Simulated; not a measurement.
## LaCuPO: input and output

The input, for the program (plane waves, PAW):

```yaml
crystal:
  lattice:
    - [4.11041832, 0.0, 0.0]
    - [0.0, 4.11041832, 0.0]
    - [0.0, 0.0, 8.2287614]
  atoms:
    - { symbol: La, position: [0.25, 0.25, 0.1531] }
    - { symbol: La, position: [0.75, 0.75, 0.8469] }
    - { symbol: Cu, position: [0.75, 0.25, 0.5], spin: 1, spin_axis: [0.45118, -0.28221, 0.84664] }
    - { symbol: Cu, position: [0.25, 0.75, 0.5], spin: 1, spin_axis: [0.06493, 0.92111, 0.38384] }
    - { symbol: O, position: [0.75, 0.25, 0.0] }
    - { symbol: O, position: [0.25, 0.75, 0.0] }
    - { symbol: P, position: [0.25, 0.25, 0.626] }
    - { symbol: P, position: [0.75, 0.75, 0.374] }
  symmetry: { tolerance: 0.0003 }
kpoints:
  mp_grid: { grid: [7, 7, 4], shift: [0, 0, 0] }
  band_path:
    path:
      - [0.0, 0.0, 0.0]
      - [0.0, 0.5, 0.0]
      - [0.5, 0.5, 0.0]
      - [0.0, 0.0, 0.0]
      - [0.0, 0.0, 0.5]
      - [0.0, 0.5, 0.5]
      - [0.5, 0.5, 0.5]
      - [0.0, 0.0, 0.5]
    npoints: 7
magnetization:
  noncollinear: true
  spin_orbit: false
scf:
  occupations: { method: fermi_dirac }
  lower_state_search: "off"
  max_iter: 200
hamiltonian:
  pseudopotentials: { kind: paw }
  xc: pbesol
basis:
  ecutwfc: 420
  fft_grid_basis: typed
output:
  forces: true
  stress: true
  eigenvalues: true
  bader: true
  populations: true
  elf: true
  write_potential: true
  volumetric_format: npy
  dos:
    e_range: [-12, 8]
    de: 0.05
    projected: { site_lists: { Cu: [Cu], La: [La], O: [O], P: [P] } }
    method: { smearing: { sigma: 0.1, scheme: gaussian } }
checkpoint:
  read: saved_state
```

The run starts from an earlier solution of this cell. The state carries no moments; the state need not be the lowest.

Excerpt of what it printed:

```
SCF iter   1: F=—  Δρ=6.03e-3  dr2=5.67e-3  dr2_m=2.49e-2  |M|=7.01e-3 ∫|m|=2.06e-2 μB mc-row=0.0e0 uncertified=2
SCF iter   2: F=—  Δρ=4.23e-3  dr2=2.08e-3  dr2_m=1.23e-2  |M|=4.39e-3 ∫|m|=1.45e-2 μB mc-row=0.0e0
SCF iter   3: F=—  Δρ=2.97e-3  dr2=1.27e-3  dr2_m=6.06e-3  |M|=2.24e-3 ∫|m|=9.88e-3 μB mc-row=0.0e0
SCF iter   4: F=—  Δρ=2.09e-3  dr2=2.73e-4  dr2_m=2.99e-3  |M|=4.21e-4 ∫|m|=6.47e-3 μB mc-row=0.0e0
SCF iter   5: F=—  Δρ=1.46e-3  dr2=1.34e-4  dr2_m=1.47e-3  |M|=2.22e-4 ∫|m|=4.66e-3 μB mc-row=0.0e0
SCF iter   6: F=—  Δρ=1.03e-3  dr2=7.90e-5  dr2_m=7.27e-4  |M|=1.94e-4 ∫|m|=3.41e-3 μB mc-row=0.0e0
SCF iter   7: F=—  Δρ=7.23e-4  dr2=8.90e-6  dr2_m=3.59e-4  |M|=2.72e-4 ∫|m|=2.55e-3 μB mc-row=0.0e0
SCF iter   8: F=—  Δρ=5.08e-4  dr2=5.39e-6  dr2_m=1.77e-4  |M|=2.25e-4 ∫|m|=1.89e-3 μB mc-row=0.0e0
SCF iter   9: F=—  Δρ=3.57e-4  dr2=3.42e-6  dr2_m=8.75e-5  |M|=1.86e-4 ∫|m|=1.40e-3 μB mc-row=0.0e0
SCF iter  10: F=—  Δρ=8.10e-5  dr2=6.91e-6  dr2_m=2.03e-8  |M|=5.43e-5 ∫|m|=1.85e-4 μB mc-row=0.0e0
SCF iter  11: F=—  Δρ=1.14e-5  dr2=7.47e-7  dr2_m=1.70e-8  |M|=5.17e-5 ∫|m|=1.67e-4 μB mc-row=0.0e0
SCF iter  12: F=—  Δρ=1.00e-5  dr2=5.16e-7  dr2_m=2.11e-9  |M|=2.43e-5 ∫|m|=6.59e-5 μB mc-row=0.0e0
SCF iter  13: F=—  Δρ=9.36e-6  dr2=1.52e-7  dr2_m=3.67e-11  |M|=2.61e-6 ∫|m|=6.18e-6 μB mc-row=0.0e0
SCF iter  14: F=-28111.0962 eV  Δρ=4.63e-6  dr2=7.52e-8  dr2_m=1.40e-10  |M|=3.98e-6 ∫|m|=1.64e-5 μB mc-row=0.0e0
SCF iter  15: F=-28111.0962 eV  Δρ=3.79e-6  dr2=2.41e-8  dr2_m=7.04e-11  |M|=4.99e-6 ∫|m|=1.35e-5 μB mc-row=0.0e0
Magnetization: |M| = 0.0000 μB,  M = (+0.0000, +0.0000, +0.0000) μB
Absolute magnetization: 0.0000 μB (∫|m|, with the PAW one-centre terms)
  site 0: m = (+0.0000, +0.0000, +0.0000) μB, |m| = 0.0000 μB  (R = 0.99 Å)
  site 1: m = (+0.0000, +0.0000, +0.0000) μB, |m| = 0.0000 μB  (R = 0.99 Å)
  site 2: m = ( 0.0000, +0.0000,  0.0000) μB, |m| = 0.0000 μB  (R = 0.95 Å)
  site 3: m = (+0.0000,  0.0000, +0.0000) μB, |m| = 0.0000 μB  (R = 0.95 Å)
  site 4: m = ( 0.0000,  0.0000,  0.0000) μB, |m| = 0.0000 μB  (R = 0.99 Å)
  site 5: m = ( 0.0000,  0.0000,  0.0000) μB, |m| = 0.0000 μB  (R = 0.99 Å)
  site 6: m = (+0.0000, +0.0000, +0.0000) μB, |m| = 0.0000 μB  (R = 0.95 Å)
  site 7: m = (+0.0000, +0.0000, +0.0000) μB, |m| = 0.0000 μB  (R = 0.95 Å)
Free energy (F): -28111.0962 eV
Harris-Foulkes:  -28111.0962 eV  (|F-HF|=2.30e-8)
Internal energy: -28110.9965 eV  (E = F + TS)
E sigma→0 (E₀):  -28111.0464 eV
Entropy (-TS):   -0.0997 eV (-12.457 meV/atom)
Fermi energy:    11.1642 eV
--- Per-component energies (eV) ---
  E_band       = -948.2481
  E_kinetic    = 1471.6369
  E_local      = -14016.4473  (includes V_loc(G=0)·N_el)
  E_nonlocal   = 1140.0105
  E_hartree    = 6201.2674
  E_xc         = -724.0285
  E_vxc        = -835.7128  (∫ρ·V_xc dr)
  E_paw        = -15320.5165  (= ΣΔE_a)
  E_vpaw       = -1110.2545  (= ΣTr[D̂ρ^β])
  E_aug_tail   = 0.0053  (compensation charges beyond the density's cutoff)
  E_ewald      = -6863.8386
  E_core_change = 0.9142  (= ΣΔE_core)
  E_smearing   = -0.0997  (= −TS)
--- Forces (eV/Å), atoms counted from 1 ---
  atom   1  La     0.0000     0.0000    -0.7882
  atom   2  La     0.0000     0.0000     0.7882
  atom   3  Cu     0.0000     0.0000     0.0000
  atom   4  Cu     0.0000     0.0000     0.0000
  atom   5  O      0.0000     0.0000     0.0000
  atom   6  O      0.0000     0.0000     0.0000
  atom   7  P      0.0000     0.0000     1.0023
  atom   8  P      0.0000     0.0000    -1.0023
--- Stress (GPa, compression-positive) ---
       -5.2790       0.0000       0.0000
        0.0000      -5.2790       0.0000
        0.0000       0.0000      -3.5346
  P = ⅓ Tr σ = -4.6976 GPa (-46.976 kbar)
```

Origin: a known structure type with other elements, at an estimated volume, so it need not be a known compound. Caveats: f levels without a U or exact exchange are poorly placed.

Timing: the run behind this (8 atoms in its input) needed 4.3 min of wall time on 4 threads (processor not recorded). The program was a development build.
